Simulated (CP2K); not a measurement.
The system is TePt.

```
Pt Te
1.0
     3.55919    0.00000    0.00000
     0.00000    3.55919    0.00000
     0.00000    0.00000    3.55919
Pt Te
1 1
Direct
  0.00000 0.00000 0.00000
  0.50000 0.50000 0.50000
```

Measurements of this composition are mostly on another form, of space group No. 166.

Base run:

| Property | Result |
| --- | --- |
| Program | CP2K 2026.2 |
| Functional | BEEF-vdW |
| Potentials or basis | POTENTIAL_UZH Pt GTH-PBE-q18, Te GTH-PBE-q6; TZVP-MOLOPT-PBE-GTH basis |
| Density cutoff | 9184 eV |
| k mesh | 8 × 8 × 8 |
| Occupations | fermi-dirac, width 0.05 eV |
| Spin | no spin polarisation |

Its results: band gap on the k mesh none (metal or under the smearing width); pressure -5.4 GPa.

Task: After a change of settings the same cell gave: band gap on the k mesh none (metal or under the smearing width); pressure -12.7 GPa. Which change was it?
A. functional from BEEF-vdW to SCAN
B. functional from BEEF-vdW to vdW-DF2
C. functional from BEEF-vdW to PBE
D. functional from BEEF-vdW to PBEsol

Result: D.

Caveats: the potentials were made for another functional, which shifts forces and pressure; the basis of atomic orbitals isn't converged, which shifts pressures, moduli and gaps.

Not every run made on this cell is shown here.

Timing: 7 timed runs behind this (inputs of 2 atoms) took 19 to 39 s of wall time each (median 21 s), on one thread of Arm Neoverse V2. Among them: PBE single point, 20 s; PBEsol single point, 21 s; vdW-DF2 single point, 21 s; BEEF-vdW single point, 22 s; SCAN single point, 39 s. The times give a sense of scale, and aren't a controlled comparison. The hosts were shared with other jobs, which can slow a run.
